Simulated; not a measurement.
# SiO2: melt and quench

Aim: for SiO2, follow a random packing through a hot liquid and a fast quench, and see what structure it leaves.

Method: DFT PBE, scalar-relativistic, plane waves, PAW.

## Step 1: The structure to begin with

The cell holds 18 atoms (O12Si6): a = 6.350 Å, b = 6.482 Å, c = 6.335 Å, α = 94.73°, β = 87.08°, γ = 93.08°.

It is the last frame of an earlier stage of the same melt, run at 1360 K.

Coordinates:

```cif
data_structure
_symmetry_space_group_name_H-M 'P 1'
_symmetry_Int_Tables_number 1
_cell_length_a 6.3497
_cell_length_b 6.4817
_cell_length_c 6.3354
_cell_angle_alpha 94.727
_cell_angle_beta 87.078
_cell_angle_gamma 93.081
_cell_volume 259.20
loop_
_atom_site_label
_atom_site_type_symbol
_atom_site_fract_x
_atom_site_fract_y
_atom_site_fract_z
_atom_site_occupancy
Si1 Si 0.37608 0.55560 0.02912 1
Si2 Si 0.05067 0.21189 0.90199 1
Si3 Si 0.23683 0.92419 0.31458 1
Si4 Si 0.64431 0.27032 0.18802 1
Si5 Si 0.82541 0.16347 0.53829 1
Si6 Si 0.44162 0.89822 0.73074 1
O1 O 0.23474 0.73737 0.12996 1
O2 O 0.65067 0.30518 0.44781 1
O3 O 0.35952 0.83604 0.49829 1
O4 O 0.45289 0.08671 0.18016 1
O5 O 0.83278 0.14299 0.04229 1
O6 O 0.21188 0.35991 0.02306 1
O7 O 0.04007 0.06441 0.41352 1
O8 O 0.69490 0.95661 0.65565 1
O9 O 0.59309 0.52194 0.15133 1
O10 O 0.21542 0.02446 0.79696 1
O11 O 0.46561 0.66553 0.80127 1
O12 O 0.91166 0.34270 0.73085 1
```

## Step 2: Dynamics at 300 K

One k point, a Fermi-Dirac width of 0.050 eV and a fixed cell.

The input, input.yaml:

```yaml
crystal:
  lattice:
    - [6.345479, -0.169315, 0.158282]
    - [-0.169315, 6.474183, -0.262224]
    - [0.158282, -0.262224, 6.328008]
  atoms:
    - { symbol: Si, position: [0.3760779895, 0.5555993111, 0.0291233648] }
    - { symbol: Si, position: [0.0506705738, 0.2118947472, 0.9019866509] }
    - { symbol: Si, position: [0.2368327676, 0.9241935186, 0.3145784358] }
    - { symbol: Si, position: [0.6443063958, 0.2703226801, 0.1880150168] }
    - { symbol: Si, position: [0.8254121354, 0.1634661206, 0.5382886071] }
    - { symbol: Si, position: [0.4416243927, 0.8982150673, 0.7307439506] }
    - { symbol: O, position: [0.2347350551, 0.7373674356, 0.1299589316] }
    - { symbol: O, position: [0.6506696615, 0.3051822, 0.4478104742] }
    - { symbol: O, position: [0.3595204533, 0.8360399994, 0.4982852985] }
    - { symbol: O, position: [0.4528908503, 0.0867070124, 0.1801602919] }
    - { symbol: O, position: [0.8327814225, 0.1429908726, 0.0422856984] }
    - { symbol: O, position: [0.2118828299, 0.3599096842, 0.0230608927] }
    - { symbol: O, position: [0.0400671345, 0.064406789, 0.4135226433] }
    - { symbol: O, position: [0.6949015668, 0.9566078883, 0.6556505985] }
    - { symbol: O, position: [0.5930871018, 0.5219362741, 0.1513302612] }
    - { symbol: O, position: [0.2154171824, 0.0244576991, 0.7969619265] }
    - { symbol: O, position: [0.4656058574, 0.66552734, 0.801266718] }
    - { symbol: O, position: [0.9116639788, 0.3427037662, 0.7308525787] }
  symmetry: { detect: false }
basis:
  ecutwfc: 420
  xc_grid: 1
kpoints:
  mp_grid: { grid: [1, 1, 1], shift: [0.0, 0.0, 0.0] }
hamiltonian:
  xc: pbe
scf:
  occupations: { method: fermi_dirac, width: 0.05 }
  lower_state_search: "off"
  convergence: { dr2_threshold: 1.0e-05 }
output:
  forces: true
  stress: true
md:
  timestep: 2.0
  n_steps: 100
  ensemble: nvt_langevin
  friction: 0.015
  temperature: 300.0
  initial_velocities: maxwell_boltzmann
  seed: 72192
```

Run with:

```sh
$ dft run input.yaml --threads 2 --pin off --max-ram 5120MiB --backend cpu --events-out ev --progress --plain --runs-dir out
```

What it wrote (excerpt; [...] marks lines left out):

```text
Warning: scf.convergence.dr2_threshold = 1e-5 eV is looser than this run's default, which is 1e-7 eV or tighter. The error in the forces grows as the threshold's square root, so leave the key out unless less accurate forces are enough
Warning: output.stress: scf.convergence.dr2_threshold = 1e-5 eV is looser than the 1.8e-9 eV advised for a printed stress (1e-10 eV for each atom of the cell: 18). What an SCF threshold leaves in a stress goes as its square root, and in the free energy as the threshold itself, and one [...]
Warning: RAYON_NUM_THREADS=2 ignored (pool sized by the plan → 2); use --threads N
[...]
Pseudopotentials: kind: paw
Pseudopotential: Si, paw, valence charge 4, recommended cutoff 420 eV (normal), Si.paw
Pseudopotential: O, paw, valence charge 6, recommended cutoff 420 eV (normal), O.paw
Functional definition: PBE
[...]
Crystal: 18 atoms, lattice volume = 259.200 Å³
Basis set: ecut = 420 eV, 5085 PW (Γ)
Bands: 66, of which v1, the nominal top of the filled ones, is band 48 counted from 1 (47 counted from 0)
Symmetry: 1 space group operations
k-points: 1
[...]
SCF iter   1: F=—  HF=-10637.586095 eV  |F-HF|=—  |Δ(HF+E_count)|=         —  Δρ=3.43e-3  dr2=2.55e-2  ethr=1.77e-3  ⟨swp⟩=6.0  Hψ=319  notcnv=0  defer=7
[...]
md step     0: t =     0.00 fs  T =   283.3 K  F+E_penalty+E_count = -10637.58476279 eV  E_kin = 0.659226 eV  P_inst = -1.9048 GPa  (6 SCF iters)
[...]
md step     6: t =    12.00 fs  T =   798.2 K  F+E_penalty+E_count = -10639.06933216 eV  E_kin = 1.857119 eV  P_inst = 2.9566 GPa  (4 SCF iters)
[...]
md step    12: t =    24.00 fs  T =   864.5 K  F+E_penalty+E_count = -10639.99564854 eV  E_kin = 2.011316 eV  P_inst = 6.1870 GPa  (4 SCF iters)
[...]
md step    18: t =    36.00 fs  T =   664.4 K  F+E_penalty+E_count = -10639.92095596 eV  E_kin = 1.545781 eV  P_inst = 7.0823 GPa  (4 SCF iters)
[...]
md step    22: t =    44.00 fs  T =   675.6 K  F+E_penalty+E_count = -10639.95023143 eV  E_kin = 1.571955 eV  P_inst = 8.6153 GPa  (4 SCF iters)
md step    23: t =    46.00 fs  T =   654.3 K  F+E_penalty+E_count = -10640.03081743 eV  E_kin = 1.522325 eV  P_inst = 8.7728 GPa  (4 SCF iters)
```

## Step 3: More of the same log: Langevin dynamics at 300 K from the last frame before

Output, continued (excerpt; [...] marks lines left out):

```text
md step    24: t =    48.00 fs  T =   678.6 K  F+E_penalty+E_count = -10640.12235719 eV  E_kin = 1.578917 eV  P_inst = 8.8458 GPa  (4 SCF iters)
[...]
md step    43: t =    86.00 fs  T =   484.3 K  F+E_penalty+E_count = -10640.10241954 eV  E_kin = 1.126720 eV  P_inst = 2.6999 GPa  (4 SCF iters)
[...]
md step    62: t =   124.00 fs  T =   453.1 K  F+E_penalty+E_count = -10640.39863713 eV  E_kin = 1.054209 eV  P_inst = 4.9069 GPa  (4 SCF iters)
[...]
md step    81: t =   162.00 fs  T =   414.1 K  F+E_penalty+E_count = -10640.38910467 eV  E_kin = 0.963472 eV  P_inst = 5.0723 GPa  (4 SCF iters)
[...]
md step    99: t =   198.00 fs  T =   345.4 K  F+E_penalty+E_count = -10640.38049400 eV  E_kin = 0.803646 eV  P_inst = 2.8212 GPa  (4 SCF iters)
[...]
md step   100: t =   200.00 fs  T =   369.9 K  F+E_penalty+E_count = -10640.37365916 eV  E_kin = 0.860635 eV  P_inst = 2.4614 GPa  (5 SCF iters)
SCF converged after 5 iterations
Free energy (F): -10640.373659 eV
[...]
E sigma→0 (E₀):  -10640.373659 eV
Fermi energy:    3.823369 eV
[...]
--- Forces (eV/Å), atoms counted from 1 ---
  atom   1  Si     1.10039834     0.57565535     0.03397764
  atom   2  Si    -1.47422395     0.17826170    -0.72729383
  atom   3  Si     0.77949576    -1.28008075    -2.02087645
  atom   4  Si     1.09154745    -0.61809710     0.65449198
  atom   5  Si    -2.65205366     1.85384929     1.07983805
  atom   6  Si     0.33234152    -0.05161318     0.68931862
  atom   7  O     -0.54989404    -0.56660953     0.56372844
  atom   8  O      0.02227620    -1.92115010    -0.09295196
[...]
--- Stress (GPa, compression-positive) ---
       -6.528409       0.646346      10.673437
        0.646347       1.441201       0.636456
       10.673440       0.636453      11.407483
  P = ⅓ Tr σ = 2.1068 GPa (21.068 kbar)
--- MD trajectory: 100 steps, t = 0.0 → 200.0 fs ---
  final state: T = 369.9 K   F+E_penalty+E_count = -10640.37365916 eV   E_kin = 0.860635 eV
```

Wall time 2.5 min (2 threads of Intel Xeon at 2.50GHz (Skylake/Cascade Lake), shared host); peak memory 0.36 GiB.

## Step 4: Frames and traces

The trajectory, every 6 steps (energies from step 0); msd is the mean square displacement from the start, the centre of mass held:

| time (fs) | T (K) | potential energy change (meV/atom) | pressure (GPa) | msd O (Å²) | msd Si (Å²) |
| --- | --- | --- | --- | --- | --- |
| 0.0 | 283 | 0.0 | -1.9 | 0.000 | 0.000 |
| 12.0 | 798 | -82.5 | 3.0 | 0.012 | 0.004 |
| 24.0 | 864 | -133.9 | 6.2 | 0.046 | 0.021 |
| 36.0 | 664 | -129.8 | 7.1 | 0.086 | 0.036 |
| 48.0 | 679 | -141.0 | 8.8 | 0.129 | 0.032 |
| 60.0 | 445 | -129.4 | 6.9 | 0.160 | 0.030 |
| 72.0 | 440 | -129.2 | 2.5 | 0.175 | 0.027 |
| 84.0 | 459 | -140.1 | 2.3 | 0.166 | 0.026 |
| 96.0 | 392 | -129.8 | 4.8 | 0.156 | 0.021 |
| 108.0 | 427 | -135.9 | 6.0 | 0.153 | 0.014 |
| 120.0 | 520 | -153.0 | 5.6 | 0.154 | 0.015 |
| 132.0 | 450 | -155.9 | 3.6 | 0.157 | 0.020 |
| 144.0 | 312 | -135.9 | 3.4 | 0.155 | 0.023 |
| 156.0 | 408 | -157.8 | 3.7 | 0.146 | 0.021 |
| 168.0 | 418 | -153.5 | 7.1 | 0.147 | 0.021 |
| 180.0 | 395 | -148.2 | 8.9 | 0.144 | 0.021 |
| 192.0 | 444 | -163.8 | 4.7 | 0.120 | 0.024 |
| 200.0 | 370 | -154.9 | 2.5 | 0.116 | 0.020 |

time (fs), T (K) and a bar:
```
      0.0        283 
      8.0        716 ######################
     18.0        866 ##############################
     26.0        762 #########################
     34.0        617 #################
     44.0        676 ####################
     52.0        584 ###############
     60.0        445 ########
     70.0        458 #########
     78.0        463 #########
     86.0        484 ##########
     96.0        392 ######
    104.0        474 ##########
    114.0        439 ########
    122.0        468 #########
    130.0        528 #############
    140.0        304 #
    148.0        331 ##
    156.0        408 ######
    166.0        479 ##########
    174.0        339 ###
    182.0        401 ######
    192.0        444 ########
    200.0        370 ####
```

Pair distribution over the second half of the run:

| r (Å) | g O–O | g Si–O | g Si–Si |
| --- | --- | --- | --- |
| 0.68 | 0.00 | 0.00 | 0.00 |
| 0.84 | 0.00 | 0.00 | 0.00 |
| 1.00 | 0.00 | 0.00 | 0.00 |
| 1.16 | 0.00 | 0.00 | 0.00 |
| 1.32 | 0.00 | 0.00 | 0.00 |
| 1.48 | 0.00 | 2.32 | 0.00 |
| 1.64 | 0.00 | 13.07 | 0.00 |
| 1.80 | 0.00 | 0.85 | 0.00 |
| 1.96 | 0.00 | 0.00 | 0.00 |
| 2.12 | 0.00 | 0.00 | 0.00 |
| 2.28 | 0.15 | 0.00 | 0.00 |
| 2.44 | 2.65 | 0.00 | 0.00 |
| 2.60 | 3.98 | 0.00 | 0.25 |
| 2.76 | 3.15 | 0.00 | 1.84 |
| 2.92 | 1.35 | 0.11 | 3.00 |
| 3.08 | 0.27 | 0.68 | 2.30 |

First peaks of g(r) (not always the tallest), and, where a minimum follows, the mean number of second-named atoms round a first-named one up to the next minimum:

| pair | peak (Å) | height | minimum (Å) | neighbours |
| --- | --- | --- | --- | --- |
| O–O | 2.60 | 4.0 | - | - |
| Si–O | 1.64 | 13.1 | 1.88 | 4.0 |

## Step 5: Frames from the trajectory

Positions (Å) and forces (eV/Å):

```xyz
18
Lattice="6.345 -0.169 0.158 -0.169 6.474 -0.262 0.158 -0.262 6.328" Properties=species:S:1:pos:R:3:forces:R:3 pbc="T T T" time_fs=34.0 T=617 dE=-2.3110
Si    2.243    3.664    0.160    0.161    2.288   -1.809
Si    0.464    1.134    5.736   -0.731   -0.161   -2.036
Si    1.498    6.094    1.695   -2.291   -3.926    0.948
Si    3.936    1.404    1.160    1.999    2.949   -1.180
Si    5.371    0.657    3.524   -0.096    1.126    1.357
Si    2.630    5.598    4.357    1.493   -1.569    0.046
O     1.182    4.698    0.869    0.233    0.694   -0.863
O     4.431    1.615    2.639   -0.374   -0.044    1.961
O     2.167    5.218    2.870    0.676    0.980    0.699
O     2.720    0.390    1.080    0.647    0.798   -0.369
O     5.359    0.941    0.518    0.283   -0.936   -1.255
O     1.238    2.475    0.009   -0.129   -0.390    0.697
O     0.262    0.283    2.439    0.494   -0.631   -0.116
O     4.178    6.199    4.194    0.341    0.462   -0.717
O     3.606    2.958    0.675    0.048   -0.814    0.540
O     1.608   -0.006    5.247   -1.851    0.635    0.519
O     2.929    4.153    5.066   -0.874   -0.218    1.539
O     6.154    1.679    4.556   -0.026   -1.240    0.041
18
Lattice="6.345 -0.169 0.158 -0.169 6.474 -0.262 0.158 -0.262 6.328" Properties=species:S:1:pos:R:3:forces:R:3 pbc="T T T" time_fs=66.0 T=480 dE=-2.4124
Si    2.119    3.717    0.103   -0.470    0.901    0.292
Si    0.534    1.114    5.624   -1.913   -1.018    0.332
Si    1.473    6.014    1.654   -1.953   -0.644    1.500
Si    4.040    1.511    1.106   -1.070    0.144   -1.406
Si    5.367    0.716    3.583    0.819   -0.861   -1.997
Si    2.660    5.646    4.408   -1.490    0.058   -1.937
O     1.014    4.747    0.759    1.343    0.489    0.347
O     4.476    1.624    2.613    0.285    0.905    1.073
O     2.352    5.287    2.818   -0.123    0.421    1.278
O     2.654    0.554    1.183    1.049    0.882   -0.793
O     5.297    0.806    0.276    0.047    1.150    0.255
O     0.999    2.596    0.048    0.654   -1.300   -0.020
O     0.139    0.087    2.422    0.019   -0.133    0.705
O     4.045    6.484    4.277    0.436    0.108   -0.283
O     3.472    3.023    0.639    1.189   -1.557    0.766
O     1.357   -0.268    5.299    1.052    1.205   -0.401
O     2.882    4.293    5.194    0.580   -0.947   -0.264
O     6.416    1.632    4.382   -0.452    0.197    0.554
18
Lattice="6.345 -0.169 0.158 -0.169 6.474 -0.262 0.158 -0.262 6.328" Properties=species:S:1:pos:R:3:forces:R:3 pbc="T T T" time_fs=100.0 T=482 dE=-2.5192
Si    2.136    3.692    0.039   -1.247    0.267   -0.077
Si    0.424    1.050    5.552    0.487    1.362    1.722
Si    1.357    6.058    1.779   -0.162   -0.454   -1.423
Si    3.971    1.562    1.060   -1.064   -1.352    0.390
Si    5.356    0.801    3.437   -1.694   -1.717    0.608
Si    2.711    5.589    4.368   -0.692    0.812   -1.067
O     1.231    4.882    0.681   -0.526   -0.989   -0.230
O     4.582    1.848    2.516    0.408   -0.100    0.643
O     2.306    5.377    2.812    0.650   -1.363    2.277
O     2.646    0.535    1.243    0.500    1.407    0.065
O     5.215    0.897    0.234    0.426   -0.364    0.279
O     1.077    2.455    0.033    0.144    0.443   -0.291
O    -0.017   -0.214    2.701    1.438    0.601   -1.796
O     4.085    6.452    4.142   -0.117    0.219   -0.228
O     3.450    3.004    0.647    0.600    0.584    0.030
O     1.487   -0.097    5.195    0.864   -0.957   -0.089
O     2.983    4.150    5.064   -0.463    0.397   -0.429
O     6.281    1.646    4.399    0.448    1.206   -0.382
18
Lattice="6.345 -0.169 0.158 -0.169 6.474 -0.262 0.158 -0.262 6.328" Properties=species:S:1:pos:R:3:forces:R:3 pbc="T T T" time_fs=134.0 T=448 dE=-2.7508
Si    2.234    3.719   -0.061   -0.950   -0.667    0.364
Si    0.373    1.115    5.599    1.026    1.195    2.543
Si    1.455    5.952    1.720   -1.379    0.321   -1.026
Si    3.981    1.600    1.212    0.537   -0.070   -1.285
Si    5.409    0.686    3.485   -1.702    0.610   -1.441
Si    2.602    5.617    4.283    0.517   -0.014    0.431
O     1.197    4.806    0.597    0.858    1.281    0.519
O     4.837    1.894    2.518   -0.945   -0.604    1.323
O     2.215    5.092    2.832   -0.589    0.413   -0.673
O     2.576    0.750    1.470    0.549   -0.489    0.233
O     5.249    0.795    0.386   -0.035    0.450   -1.147
O     1.115    2.567   -0.079   -0.185   -1.159   -0.204
O     0.079   -0.032    2.416    1.241   -0.643    0.549
O     4.040    6.371    4.095    0.790    0.776   -0.966
O     3.591    3.070    0.601   -0.321   -0.236    0.008
O     1.548    0.016    5.214   -0.125   -0.653   -0.331
O     2.912    4.169    4.919    0.217   -0.223    0.838
O     6.168    1.690    4.459    0.495   -0.291    0.264
18
Lattice="6.345 -0.169 0.158 -0.169 6.474 -0.262 0.158 -0.262 6.328" Properties=species:S:1:pos:R:3:forces:R:3 pbc="T T T" time_fs=166.0 T=479 dE=-2.7868
Si    2.252    3.705   -0.050   -0.074    1.374   -2.060
Si    0.425    1.104    5.681    0.111   -0.891   -2.262
Si    1.514    6.019    1.618   -1.400    0.145    0.336
Si    4.034    1.653    1.126   -1.078   -0.360    2.140
Si    5.402    0.731    3.388   -1.306    0.995   -1.429
Si    2.656    5.606    4.208   -1.632   -0.485    1.119
O     1.337    4.916    0.461   -0.401    0.373    1.275
O     4.587    1.972    2.604    1.642   -1.002    0.288
O     2.081    5.127    2.802    0.017   -0.683    0.118
O     2.707    0.748    1.581    0.413    0.259   -1.537
O     5.192    0.898    0.309    1.056   -0.485   -0.535
O     1.168    2.548   -0.157    0.300    0.205    1.089
O     0.213    0.113    2.375   -0.444   -0.400   -0.698
O     3.983    6.435    3.864    0.844   -0.039    0.233
O     3.576    3.071    0.565    0.389    0.288    0.019
O     1.465   -0.122    5.236    0.774    0.263   -0.104
O     3.027    4.210    4.944    0.022   -0.371    0.381
O     6.235    1.541    4.428    0.768    0.813    1.625
18
Lattice="6.345 -0.169 0.158 -0.169 6.474 -0.262 0.158 -0.262 6.328" Properties=species:S:1:pos:R:3:forces:R:3 pbc="T T T" time_fs=200.0 T=370 dE=-2.7889
Si    2.262    3.752   -0.139    1.100    0.576    0.034
Si    0.556    1.144    5.583   -1.474    0.178   -0.727
Si    1.437    6.084    1.687    0.779   -1.280   -2.021
Si    4.030    1.663    1.068    1.092   -0.618    0.654
Si    5.456    0.785    3.325   -2.652    1.854    1.080
Si    2.704    5.588    4.226    0.332   -0.052    0.689
O     1.425    4.985    0.471   -0.550   -0.567    0.564
O     4.687    2.035    2.534    0.022   -1.921   -0.093
O     1.947    5.168    2.902   -0.570    0.293   -1.354
O     2.774    0.559    1.255    0.914    1.481    0.874
O     5.325    0.947    0.204   -1.170    0.347    0.632
O     1.248    2.509   -0.010    0.253    0.938    0.153
O     0.097    0.166    2.213    1.686   -1.153   -0.687
O     4.140    6.285    3.830    0.296    0.815   -0.396
O     3.601    3.151    0.613   -0.496    0.000   -0.604
O     1.615   -0.031    5.230    0.854   -0.418   -0.582
O     3.117    4.098    4.791   -1.235    0.064    1.476
O     6.309    1.662    4.373    0.814   -0.538    0.307
```

## Step 6: The stages side by side

Means over the second half of each stage, earlier sessions' stages included (the first, hottest stages at a lower cutoff are left out); the pressure holds its kinetic part:

| thermostat (K) | duration (fs) | mean T (K) | mean P (GPa) | mean potential energy over the last stage (meV/atom) | largest msd at the end (Å²) | wall time |
| --- | --- | --- | --- | --- | --- | --- |
| 3400 | 394 | 4486 | 5.4 | 890 | 3.54 | 8.9 min |
| 2450 | 354 | 2652 | 7.8 | 457 | 0.98 | 5.2 min |
| 1360 | 400 | 1221 | 5.0 | 171 | 0.90 | 5.4 min |
| 300 | 200 | 415 | 5.3 | 0 | 0.12 | 2.5 min |

## Step 7: What came out

| quantity | value |
| --- | --- |
| 300 K: length | 100 steps of 2 fs |
| 300 K: temperature, first and last step | 283 and 370 K |
| 300 K: temperature, second half | mean 415 K, from 304 to 528 K |

What this shows: Against a set 300 K the second half averages 415 K with a spread of 59 K (in equilibrium 18 atoms would scatter by about 58 K, over a far longer run); the potential energy of that half lies 150 meV/atom under the start, so the atoms have moved to lower-lying arrangements, and the energy set free heats the cell. The thermostat is lowered by 3100 K within 954 fs (some 3×10^15 K/s), far faster than any real quench. A run of 200 fs with 18 atoms shows the motion but fixes no equilibrium value.
